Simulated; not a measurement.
Relaxing PdS in the rocksalt type

First guess:

```yaml
crystal:
  lattice:
    - [0.00000, 2.31999, 2.31999]
    - [2.31999, 0.00000, 2.31999]
    - [2.31999, 2.31999, 0.00000]
  atoms:
    - { symbol: Pd, position: [0.00000, 0.00000, 0.00000] }
    - { symbol: S, position: [0.50000, 0.50000, 0.50000] }
```

These are results of an electronic-structure code, DFT, PBE, PAW with the program's default frozen-core files, scalar-relativistic, not measurements.

Cell and atoms relax within the symmetry of the start on a 12×12×12 k mesh with 0.08 eV Fermi–Dirac smearing.

The start is built from a prototype, known or not as a phase of this compound; the cutoff is 420 eV.

Spin polarisation is left out, and whether a magnetic state lies lower isn't shown here.

Task: What is the pressure of the first guess?

Result: 60.1 GPa.

Task: What does it relax to?

Result: a = 5.053 Å, b = 5.053 Å, c = 5.053 Å, α = 90.00°, β = 90.00°, γ = 90.00° (conventional cell), 16.13 Å³ per atom:
```cif
data_structure
_symmetry_space_group_name_H-M 'Fm-3m'
_symmetry_Int_Tables_number 225
_cell_length_a 5.0531
_cell_length_b 5.0531
_cell_length_c 5.0531
_cell_angle_alpha 90.000
_cell_angle_beta 90.000
_cell_angle_gamma 90.000
_cell_volume 129.02
loop_
_atom_site_label
_atom_site_type_symbol
_atom_site_symmetry_multiplicity
_atom_site_Wyckoff_symbol
_atom_site_fract_x
_atom_site_fract_y
_atom_site_fract_z
_atom_site_occupancy
Pd1 Pd 4 a 0.00000 0.00000 0.00000 1
S1 S 4 b 0.50000 0.00000 0.00000 1
```

Task: How much energy does the relaxation release?

Result: 531 meV/atom.

The run behind this (2 atoms in its input) took 12 s of wall time on one thread (processor not recorded). The program was a development build.
